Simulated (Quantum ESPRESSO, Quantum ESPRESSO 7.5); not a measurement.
**1T-PbI2, 1 layer: a series in biaxial strain**

What law, if any, do the results for 1T-PbI2, 1 layer follow against biaxial strain?

Method: plane-wave DFT, PBE, GBRV ultrasoft pseudopotentials, in Quantum ESPRESSO 7.5.

### 1. The starting structure

The cell holds 3 atoms: 2 I and 1 Pb. Its edges and angles: a = 4.660 Å, b = 4.660 Å, c = 16.789 Å, α = 90.0°, β = 90.0°, γ = 120.0°. It derives from PbI2. Vacuum lies along c.

Set-up: Cell and atoms are first relaxed; each strained cell is then held and the atoms relax in it. A periodic run with 15 Å of vacuum in the starting cell gives the vacuum levels, and bands follow along a path.

Members -2, -1, 0, 1 and 2 took the same steps and show in the table alone.

### 2. Variable-cell relaxation of the reference

What the set-up leaves free in this member is relaxed.

ref.relax.in reads:

```
&control
  prefix = 'ref.relax'
  outdir = './out'
  pseudo_dir = './pseudo'
  nstep = 80
  forc_conv_thr = 0.0004
  calculation = 'vc-relax'
  etot_conv_thr = 1e-06
/
&system
  ibrav = 0
  nat = 3
  ntyp = 2
  ecutwfc = 50
  ecutrho = 250
  occupations = 'smearing'
  smearing = 'fd'
  degauss = 0.004
/
&electrons
  conv_thr = 1e-09
  mixing_beta = 0.4
  electron_maxstep = 120
  mixing_mode = 'plain'
/
&ions
/
&cell
  cell_dofree = '2Dxy'
  press_conv_thr = 0.3
/
ATOMIC_SPECIES
  I   126.9045  i_pbe_v1.uspp.F.UPF
  Pb  207.2000  pb_pbe_v1.uspp.F.UPF
CELL_PARAMETERS angstrom
  4.66000000000000 0.00000000000000 0.00000000000000
  -2.33000000000000 4.03567838163548 0.00000000000000
  0.00000000000000 0.00000000000000 16.78885438199983
ATOMIC_POSITIONS crystal
  I   0.666666666700 0.333333333300 0.446724941997
  Pb  0.000000000000 0.000000000000 0.500000000000
  I   0.333333333300 0.666666666700 0.553275058003
K_POINTS automatic
  6 6 1 0 0 0
```

Run with:

```
$ OMP_NUM_THREADS=1 mpirun -n 4 pw.x -nk 2 -in ref.relax.in > ref.relax.out
```

Log:

```text
Program PWSCF v.7.5 starts
[citation notice left out]

     Parallel version (MPI & OpenMP), running on       4 processor cores
     Number of MPI processes:                 4
     Threads/MPI process:                     1

     MPI processes distributed on     1 nodes
[...]
Current dimensions of program PWSCF are:
     Max number of different atomic species (ntypx) = 10
     Max number of k-points (npk) =  40000
     Max angular momentum in pseudopotentials (lmaxx) =  4
     Message from routine setup:
     using ibrav=0 with symmetry is DISCOURAGED, use correct ibrav instead

     K-points division:     npool     =       2
     R & G space division:  proc/nbgrp/npool/nimage =       2
     Subspace diagonalization in iterative solution of the eigenvalue problem:
     a serial algorithm will be used

     Parallelization info
     --------------------
     sticks:   dense  smooth     PW     G-vecs:    dense   smooth      PW
     Min         672     534    150                71110    50850    7736
     Max         673     535    151                71117    50861    7749
     Sum        1345    1069    301               142227   101711   15485

     Using Slab Decomposition

     bravais-lattice index     =            0
     lattice parameter (alat)  =       8.8061  a.u.
     unit-cell volume          =    2130.6893 (a.u.)^3
     number of atoms/cell      =            3
     number of atomic types    =            2
     number of electrons       =        28.00
     number of Kohn-Sham states=           18
     kinetic-energy cutoff     =      50.0000  Ry
     charge density cutoff     =     250.0000  Ry
     scf convergence threshold =      1.0E-09
     mixing beta               =       0.4000
     number of iterations used =            8  plain     mixing
     energy convergence thresh.=      1.0E-06
     force convergence thresh. =      4.0E-04
     press convergence thresh. =      3.0E-01
     Exchange-correlation= SLA  PW   PBE  PBE
                           (   1   4   3   4   0   0   0)
     nstep                     =           80

     celldm(1)=   8.806124  celldm(2)=   0.000000  celldm(3)=   0.000000
     celldm(4)=   0.000000  celldm(5)=   0.000000  celldm(6)=   0.000000

     crystal axes: (cart. coord. in units of alat)
               a(1) = (   1.000000   0.000000   0.000000 )
               a(2) = (  -0.500000   0.866025   0.000000 )
               a(3) = (   0.000000   0.000000   3.602758 )

     reciprocal axes: (cart. coord. in units 2 pi/alat)
               b(1) = (  1.000000  0.577350 -0.000000 )
               b(2) = (  0.000000  1.154701  0.000000 )
               b(3) = (  0.000000 -0.000000  0.277565 )

     PseudoPot. # 1 for I  read from file:
     ./pseudo/i_pbe_v1.uspp.F.UPF
     Pseudo is Ultrasoft + core correction, Zval =  7.0
     Generated by new atomic code, or converted to UPF format
     Using radial grid of  893 points,  6 beta functions with:
                l(1) =   0
                l(2) =   0
                l(3) =   1
                l(4) =   1
                l(5) =   2
                l(6) =   2
     Q(r) pseudized with  8 coefficients,  rinner =    1.500   1.500   1.500
                                                       1.500   1.500

     PseudoPot. # 2 for Pb read from file:
     ./pseudo/pb_pbe_v1.uspp.F.UPF
     Pseudo is Ultrasoft + core correction, Zval = 14.0
     Generated by new atomic code, or converted to UPF format
     Using radial grid of  899 points,  6 beta functions with:
                l(1) =   0
                l(2) =   0
                l(3) =   1
                l(4) =   1
                l(5) =   2
                l(6) =   2
     Q(r) pseudized with  6 coefficients,  rinner =    1.000   1.000   1.000
                                                       1.000   1.000

     atomic species   valence    mass     pseudopotential
     I                 7.00   126.90450     I ( 1.00)
     Pb               14.00   207.20000     Pb( 1.00)

     12 Sym. Ops., with inversion, found

   Cartesian axes

     site n.     atom                  positions (alat units)
         1        I      tau(   1) = (   0.5000000   0.2886751   1.6094421  )
         2        Pb     tau(   2) = (   0.0000000   0.0000000   1.8013792  )
         3        I      tau(   3) = (  -0.0000000   0.5773503   1.9933164  )

     number of k points=     7  Fermi-Dirac smearing, width (Ry)=  0.0040
                       cart. coord. in units 2pi/alat
        k(    1) = (   0.0000000   0.0000000   0.0000000), wk =   0.0555556
        k(    2) = (   0.0000000   0.1924501   0.0000000), wk =   0.3333333
        k(    3) = (   0.0000000   0.3849002   0.0000000), wk =   0.3333333
        k(    4) = (   0.0000000  -0.5773503   0.0000000), wk =   0.1666667
        k(    5) = (   0.1666667   0.2886751   0.0000000), wk =   0.3333333
        k(    6) = (   0.1666667   0.4811252   0.0000000), wk =   0.6666667
        k(    7) = (   0.3333333   0.5773503   0.0000000), wk =   0.1111111

     Dense  grid:   142227 G-vectors     FFT dimensions: (  45,  45, 160)

     Smooth grid:   101711 G-vectors     FFT dimensions: (  40,  40, 144)

     Estimated max dynamical RAM per process >     171.09 MB

     Estimated total dynamical RAM >     649.64 MB

     Check: negative core charge=   -0.000002

     Initial potential from superposition of free atoms

     starting charge      27.9974, renormalised to      28.0000

     negative rho (up, down):  1.882E-02 0.000E+00
     Starting wfcs are   17 randomized atomic wfcs +    1 random wfcs

     total cpu time spent up to now is        1.6 secs

     per-process dynamical memory:    60.9 Mb

     Self-consistent Calculation

     iteration #  1     ecut=    50.00 Ry     beta= 0.40
     Davidson diagonalization with overlap
     ethr =  1.00E-02,  avg # of iterations =  5.3

     Threshold (ethr) on eigenvalues was too large:
     Diagonalizing with lowered threshold

     Davidson diagonalization with overlap
     ethr =  1.20E-04,  avg # of iterations =  3.9

     negative rho (up, down):  1.870E-02 0.000E+00

     total cpu time spent up to now is        3.5 secs

     total energy              =    -295.32003062 Ry
     estimated scf accuracy    <       0.03300623 Ry

     iteration #  2     ecut=    50.00 Ry     beta= 0.40
[...]
negative rho (up, down):  1.884E-02 0.000E+00

[...]
total energy              =    -295.32400821 Ry
     estimated scf accuracy    <       0.00317651 Ry

     iteration #  3     ecut=    50.00 Ry     beta= 0.40
[...]
-2.412577860   4.178707431   0.000000000
   0.000000000   0.000000000  16.788854382

ATOMIC_POSITIONS (crystal)
I                0.6666666667        0.3333333333        0.4358576195
Pb              -0.0000000000       -0.0000000000        0.5000000000
I                0.3333333333        0.6666666667        0.5641423805

[...]
NEW-OLD atomic charge density approx. for the potential
     New effective cutoffs (rho, wfc):  249.21   49.86

     Check: negative core charge=   -0.000002

     negative rho (up, down):  1.956E-02 0.000E+00

     total cpu time spent up to now is       27.2 secs

     per-process dynamical memory:    67.5 Mb

     Self-consistent Calculation

     iteration #  1     ecut=    50.00 Ry     beta= 0.40
     Davidson diagonalization with overlap
     ethr =  1.00E-06,  avg # of iterations = 12.0

     negative rho (up, down):  1.933E-02 0.000E+00

     total cpu time spent up to now is       29.0 secs

     total energy              =    -295.48803969 Ry
     estimated scf accuracy    <       0.00086824 Ry

[...]
iteration #  9     ecut=    50.00 Ry     beta= 0.40
[...]
negative rho (up, down):  1.902E-02 0.000E+00

[...]
End of self-consistent calculation

[...]
the Fermi energy is    -0.8540 ev

!    total energy              =    -295.48819235 Ry
     estimated scf accuracy    <          5.0E-10 Ry
     smearing contrib. (-TS)   =      -0.00000000 Ry
     internal energy E=F+TS    =    -295.48819235 Ry

     The total energy is F=E-TS. E is the sum of the following terms:
     one-electron contribution =    -505.11834080 Ry
     hartree contribution      =     260.57343558 Ry
     xc contribution           =    -160.48801933 Ry
     ewald contribution        =     109.54473220 Ry

     convergence has been achieved in   9 iterations

     negative rho (up, down):  1.902E-02 0.000E+00

     Forces acting on atoms (cartesian axes, Ry/au):

     atom    1 type  1   force =     0.00000000    0.00000000   -0.09371502
     atom    2 type  2   force =    -0.00000000   -0.00000000    0.00000000
     atom    3 type  1   force =     0.00000000    0.00000000    0.09371502

     Total force =     0.132533     Total SCF correction =     0.000015

     Computing stress (Cartesian axis) and pressure

     negative rho (up, down):  1.902E-02 0.000E+00
          total   stress  (Ry/bohr**3)                   (kbar)     P=       39.65
   0.00032097   0.00000000  -0.00000000           47.22        0.00       -0.00
  -0.00000000   0.00032097  -0.00000000           -0.00       47.22       -0.00
  -0.00000000  -0.00000000   0.00016660           -0.00       -0.00       24.51

     Energy error            =      7.1E-02 Ry
     Gradient error          =      9.4E-02 Ry/Bohr
     Cell gradient error     =      4.7E+01 kbar

     number of scf cycles    =   3
     number of bfgs steps    =   2

     enthalpy           old  =    -295.4171484087 Ry
     enthalpy           new  =    -295.4881923501 Ry

     CASE: enthalpy          _new < enthalpy          _old

     new trust radius        =       0.2708988338 bohr
     new conv_thr            =       0.0000000010 Ry

     new unit-cell volume =   2395.27266 a.u.^3 (   354.94279 Ang^3 )
     density =      2.15675 g/cm^3

CELL_PARAMETERS (angstrom)
   4.940868905   0.000000000   0.000000000
  -2.470434452   4.278917988   0.000000000
   0.000000000   0.000000000  16.788854382

ATOMIC_POSITIONS (crystal)
I                0.6666666667        0.3333333333        0.4273190089
Pb              -0.0000000000       -0.0000000000        0.5000000000
I                0.3333333333        0.6666666667        0.5726809911

[...]
NEW-OLD atomic charge density approx. for the potential
     New effective cutoffs (rho, wfc):  249.01   49.77

     Check: negative core charge=   -0.000002

     negative rho (up, down):  1.920E-02 0.000E+00

     total cpu time spent up to now is       40.1 secs

     per-process dynamical memory:    67.5 Mb

[...]
!    total energy              =    -295.55327744 Ry
[...]
Total force =     0.078554     Total SCF correction =     0.000032
[...]
number of bfgs steps    =   3
[...]
new trust radius        =       0.3295342288 bohr
[...]
!    total energy              =    -295.58770977 Ry
[...]
Total force =     0.031279     Total SCF correction =     0.000055
[...]
number of bfgs steps    =   4
[...]
new trust radius        =       0.1497640831 bohr
[...]
!    total energy              =    -295.59231961 Ry
[...]
Total force =     0.015123     Total SCF correction =     0.000021
[...]
number of bfgs steps    =   5
[...]
new trust radius        =       0.0637365745 bohr
[...]
!    total energy              =    -295.59299288 Ry
[...]
Total force =     0.009437     Total SCF correction =     0.000002
[...]
number of bfgs steps    =   6
[...]
new trust radius        =       0.0399127095 bohr
[...]
!    total energy              =    -295.59341352 Ry
[...]
Total force =     0.006740     Total SCF correction =     0.000005
[...]
number of bfgs steps    =   7
[...]
new trust radius        =       0.0439039805 bohr
[...]
!    total energy              =    -295.59403426 Ry
[...]
Total force =     0.004434     Total SCF correction =     0.000003
[...]
number of bfgs steps    =   8
[...]
new trust radius        =       0.0658559707 bohr
[...]
!    total energy              =    -295.59514672 Ry
[...]
Total force =     0.001543     Total SCF correction =     0.000003
[...]
number of bfgs steps    =   9
[...]
new trust radius        =       0.0987839560 bohr
[...]
!    total energy              =    -295.59696643 Ry
[...]
Total force =     0.002122     Total SCF correction =     0.000001
[...]
number of bfgs steps    =  10
[...]
new trust radius        =       0.1481759341 bohr
[...]
!    total energy              =    -295.59971573 Ry
[...]
Total force =     0.006866     Total SCF correction =     0.000002
[...]
number of bfgs steps    =  11
[...]
new trust radius        =       0.2222639011 bohr
[...]
!    total energy              =    -295.60281388 Ry
[...]
Total force =     0.011536     Total SCF correction =     0.000018
[...]
number of bfgs steps    =  12
[...]
new trust radius        =       0.3333958516 bohr
[...]
!    total energy              =    -295.60562300 Ry
[...]
Total force =     0.013796     Total SCF correction =     0.000007
[...]
number of bfgs steps    =  13
[...]
new trust radius        =       0.1034387184 bohr
[...]
!    total energy              =    -295.60691046 Ry
[...]
Total force =     0.007985     Total SCF correction =     0.000005
[...]
number of bfgs steps    =  14
[...]
new trust radius        =       0.0804468253 bohr
[...]
Self-consistent Calculation

     iterat
[key lines of the parts left out:]
the Fermi energy is    -1.1572 ev
convergence has been achieved in   8 iterations
```

Run time: 4 min. Hardware: 4 MPI ranks of AMD EPYC 7R13 (Zen 3), shared host; peak memory 0.81 GiB; 16 min of CPU time.

The steps of the relaxation:

```
step  energy less that of the first step (eV)  largest force (eV/Å)  volume (Å³)
   1                                   0.0000                4.2213       315.74
   2                                  -1.2588                3.2603       326.95
   3                                  -2.2254                2.4095       338.51
   4                                  -3.1109                1.4281       354.94
   5                                  -3.5794                0.5687       373.83
   6                                  -3.6421                0.2749       381.38
   7                                  -3.6512                0.1716       383.55
   8                                  -3.6570                0.1225       383.69
   9                                  -3.6654                0.0806       382.73
  10                                  -3.6805                0.0281       380.04
  11                                  -3.7053                0.0386       374.43
  12                                  -3.7427                0.1248       363.81
  13                                  -3.7849                0.2097       347.67
  14                                  -3.8231                0.2508       324.15
  15                                  -3.8406                0.1452       317.02
  16                                  -3.8472                0.0078       315.72
  17                                  -3.8473                0.0005       316.49
  18                                  -3.8473                0.0000       316.47
  19                                  -3.8473                0.0001       316.47
```

```csv
cell as run,before,after,change
a (Å),4.660,4.665,+0.1 %
b (Å),4.660,4.665,+0.1 %
```

The atoms that moved most (Å, along periodic axes as changes of fractional coordinates times the final cell, across vacuum about the mean position):

```
atom     dx     dy      dz  length
  I3  0.000  0.000   0.968   0.968
  I1  0.000  0.000  -0.968   0.968
```

The relaxed structure:

```xyz
3
Lattice="4.6655 0.0000 0.0000 -2.3327 4.0404 0.0000 0.0000 0.0000 16.7889" Properties=species:S:1:pos:R:3
I     2.3327    1.3468    6.5324
Pb    0.0000    0.0000    8.3944
I     0.0000    2.6936   10.2565
```

 The last row is no step: it is a fresh SCF in the final cell with a new plane-wave basis, -0 meV from the row before.

Numbers from this step:

- free energy: -4021.9436 eV
- Fermi energy: -1.175 eV

(Part 1 of 7 ends here.)

[Logs are printed without paths, hosts, clocks, repeated set-up lines and the standing remarks that a program may print on its own settings, such as how far it seeks lower states.]

[Hosts, paths, dates, database ids (printed as entryN), source tags and the programs' standing remarks are cut or masked in the printed files.]

[Maps of the electrostatic potential energy from the unnamed code leave out the sawtooth potential of an applied field or a dipole correction, so their vacuum need not be flat; planar profiles and work functions include it.]
